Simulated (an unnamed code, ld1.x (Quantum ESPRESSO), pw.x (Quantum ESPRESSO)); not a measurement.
**Pb: does the TM potential hold in the solid?**

| Item | Value |
| --- | --- |
| Element | Pb |
| Generator | ld1.x (Quantum ESPRESSO) 7.5 |
| Type | norm-conserving Troullier–Martins (Kleinman–Bylander form) |
| Functional | PBE |
| Relativity | scalar-relativistic |
| Frozen core | [Xe] 4f14 |
| Valence charge | 14 |
| Reference configuration | 5d10 6s2 6p2 |
| Partial waves | 6s (bound): rc 1.72 bohr; 5d (bound): rc 1.58 bohr; 6p (bound): rc 1.90 bohr |
| Local potential | the p channel |
| Core correction | Bessel-smoothed model core, default radius (core density twice the valence density) |

Atomic tests: cutoffs needed: 55 Ry and 90 Ry (the cutoffs (Ry, on a coarse ladder) from which the occupation-weighted sum of valence levels, in a spherical-Bessel basis at the reference potential, stays within 10 and 1 mRy of its value at 400 Ry); ghost test: ghost state, extra bound levels that the all-electron valence spectrum of the same l lacks: s at -98.2 eV; a true bound ghost makes a file unfit for plane-wave use (spherical-Bessel basis up to 400 Ry, 20 bohr box); largest excitation error: -142 meV (all-electron minus pseudo) for 5d9 6s2 6p2, out of 7 test configurations.

Crystal test: sc Pb in pw.x 7.5, no spin, 10³ k-points, Fermi–Dirac smearing 0.01 Ry, cutoffs 110/440 Ry. The reference is all-electron LAPW (unnamed code) with the same functional, mesh and smearing; V0 and B0 come from Birch–Murnaghan fits to the pressures at five volumes. Errors are pseudo minus all-electron; Δ is the rms difference of the E(V) curves that follow from these fits, minima aligned, over ±6 % about the mean V0. Mesh and smearing are coarse, so the numbers serve the comparison and aren't converged zero-temperature values; the lattice is a test structure that the element need not adopt.

All-electron: a0 = 3.254 Å (V0 = 34.44 Å³/atom), B0 = 34.9 GPa.

Question: How far does the potential miss the all-electron equation of state?

Answer: mean pressure error (GPa): -2.77. The pressure does not cross zero within the volumes sampled, so no fit is given. This is a poor potential for the solid. The pseudo pressure rises with volume over the whole range, a mechanical instability. Note: ghost state, extra bound levels that the all-electron valence spectrum of the same l lacks: s at -98.2 eV. A true bound ghost makes a file unfit for plane-wave use.

```json
{"V (Å³/atom)": "32.825", "P all-electron (GPa)": "1.89", "P pseudo (GPa)": "-3.04"}
{"V (Å³/atom)": "33.689", "P all-electron (GPa)": "0.81", "P pseudo (GPa)": "-2.90"}
{"V (Å³/atom)": "34.553", "P all-electron (GPa)": "-0.11", "P pseudo (GPa)": "-2.76"}
{"V (Å³/atom)": "35.417", "P all-electron (GPa)": "-0.91", "P pseudo (GPa)": "-2.62"}
{"V (Å³/atom)": "36.281", "P all-electron (GPa)": "-1.60", "P pseudo (GPa)": "-2.46"}
```

Question: At the middle volume, how do free energy and pressure move when the wave cutoff is lowered (ecutrho kept at four times it)?

Answer:

```csv
cutoff (Ry),shift of F (meV/atom),shift of P (GPa)
50,+675.3,-6.87
66,+450.7,-0.18
88,+141.5,-4.56
```

Input at the middle volume:

```
&control
  calculation='scf', prefix='x', pseudo_dir='./', outdir='./tmp', tstress=.true., disk_io='none'
/
&system
  ibrav=0, nat=1, ntyp=1, ecutwfc=110, ecutrho=440, nbnd=15,
  occupations='smearing', smearing='fd', degauss=0.01
/
&electrons
  conv_thr=1e-09, mixing_beta=0.4, electron_maxstep=70
/
ATOMIC_SPECIES
Pb 1.0 Pb.UPF
CELL_PARAMETERS angstrom
  3.25708121 0.00000000 0.00000000
  0.00000000 3.25708121 0.00000000
  0.00000000 0.00000000 3.25708121
ATOMIC_POSITIONS crystal
Pb 0.0000 0.0000 0.0000
K_POINTS automatic
10 10 10 0 0 0
```

```bash
pw.x < Pb.scf.in > Pb.scf.out
```

Lines of the output:

```
Message from routine setup:
     using ibrav=0 with symmetry is DISCOURAGED, use correct ibrav instead
     lattice parameter (alat)  =       6.1550  a.u.
     unit-cell volume          =     233.1752 (a.u.)^3
     number of electrons       =        14.00
     number of Kohn-Sham states=           15
     kinetic-energy cutoff     =     110.0000  Ry
     charge density cutoff     =     440.0000  Ry
     scf convergence threshold =      1.0E-09
     Exchange-correlation= PBE
     number of k points=    56  Fermi-Dirac smearing, width (Ry)=  0.0100
     iteration #  1     ecut=   110.00 Ry     beta= 0.40
     total energy              =    -188.29444709 Ry
     estimated scf accuracy    <       3.96912641 Ry
     iteration #  2     ecut=   110.00 Ry     beta= 0.40
     total energy              =    -188.30238316 Ry
     estimated scf accuracy    <       0.51679455 Ry
     iteration #  3     ecut=   110.00 Ry     beta= 0.40
     total energy              =    -188.30556280 Ry
     estimated scf accuracy    <       0.07875882 Ry
     iteration #  4     ecut=   110.00 Ry     beta= 0.40
     total energy              =    -188.31991342 Ry
     estimated scf accuracy    <       0.03339065 Ry
     iteration #  5     ecut=   110.00 Ry     beta= 0.40
     total energy              =    -188.31469304 Ry
     estimated scf accuracy    <       0.00957903 Ry
     iteration #  6     ecut=   110.00 Ry     beta= 0.40
     total energy              =    -188.31830911 Ry
     estimated scf accuracy    <       0.00222809 Ry
     iteration #  7     ecut=   110.00 Ry     beta= 0.40
     total energy              =    -188.31806843 Ry
     estimated scf accuracy    <       0.00060929 Ry
     iteration #  8     ecut=   110.00 Ry     beta= 0.40
     total energy              =    -188.31820060 Ry
     estimated scf accuracy    <       0.00000026 Ry
     iteration #  9     ecut=   110.00 Ry     beta= 0.40
     total energy              =    -188.31820068 Ry
     estimated scf accuracy    <       0.00000035 Ry
     iteration # 10     ecut=   110.00 Ry     beta= 0.40
     total energy              =    -188.31820066 Ry
     estimated scf accuracy    <       0.00000008 Ry
     iteration # 11     ecut=   110.00 Ry     beta= 0.40
     total energy              =    -188.31820068 Ry
     estimated scf accuracy    <          1.2E-09 Ry
     iteration # 12     ecut=   110.00 Ry     beta= 0.40
     the Fermi energy is     6.1045 ev
!    total energy              =    -188.31820068 Ry
     estimated scf accuracy    <          2.2E-10 Ry
     smearing contrib. (-TS)   =      -0.00088564 Ry
     The total energy is F=E-TS. E is the sum of the following terms:
     one-electron contribution =     -56.31865338 Ry
     hartree contribution      =      38.95492989 Ry
     xc contribution           =     -80.60248217 Ry
     ewald contribution        =     -90.35110938 Ry
     convergence has been achieved in  12 iterations
          total   stress  (Ry/bohr**3)                   (kbar)     P=      -27.58
     Message from routine punch:
     Nothing written, as per user request (disk_io='none')
```

The run at the middle volume (56 k-points, 12 iterations) took about 52 s on one core of a shared host (Neoverse-V2, 96 threads, 742 GiB, load 32).
